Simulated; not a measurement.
# Two states of NaFeF3

```
Na Fe F
1.0
     3.11980   -0.00446   -0.00293
     1.56716   -5.06711   -0.01625
     0.00697   -0.02161   -7.42528
Na Fe F
2 2 6
Cartesian
  3.3306 -2.6841 -5.7978
  1.5398 -2.4796 -1.7547
  0.0677 -0.0712 -7.3419
  0.0878 -0.0950 -3.7280
  1.5805 -3.8550 -5.4188
  3.1068 -0.7432 -1.8457
  2.9602 -3.6757 -0.3807
  1.5222 -1.4878 -4.0152
  1.4016 -1.5197 -6.8565
  3.1192 -3.7855 -3.4608
```

The numbers come from plane-wave PAW DFT: PBE, with U_eff = 2.12 eV on Fe d (all-electron-ortho-atomic projectors), 420 eV, 6×4×3 (shifted by 0, 0, 0.5 steps) k points, gaussian occupations (width 0.014 eV). Nothing was relaxed.

State A: Fe3 up, Fe4 up (collinear spin). State B: Fe3 up, Fe4 down (collinear spin).

Task: Which state is lower, and how do they differ?

Result: State B is lower by 1.8 meV an atom at zero smearing.

```csv
state,free energy (meV/atom),largest moment in a small sphere (μB),net moment (μB/cell),gap on mesh (eV),pressure (GPa),largest force (eV/Å)
A,1.8,3.39,8.00,0.92,6.6,3.92
B,0.0,3.37,0.00,0.92,6.5,3.93
```

Origin: a strained cell with displaced atoms, so it need not be a known compound. Caveats: an odd or shifted mesh can miss the band edges, so this level's true gap may be smaller; atoms or cell far from equilibrium; gaps of Fe, Co and Ni magnets come out low on these datasets.

Of two timed runs behind this (inputs of 10 atoms), the shorter needed 51 s of wall time and the longer 55 s, on 2 threads (processor not recorded). The program was a development build.
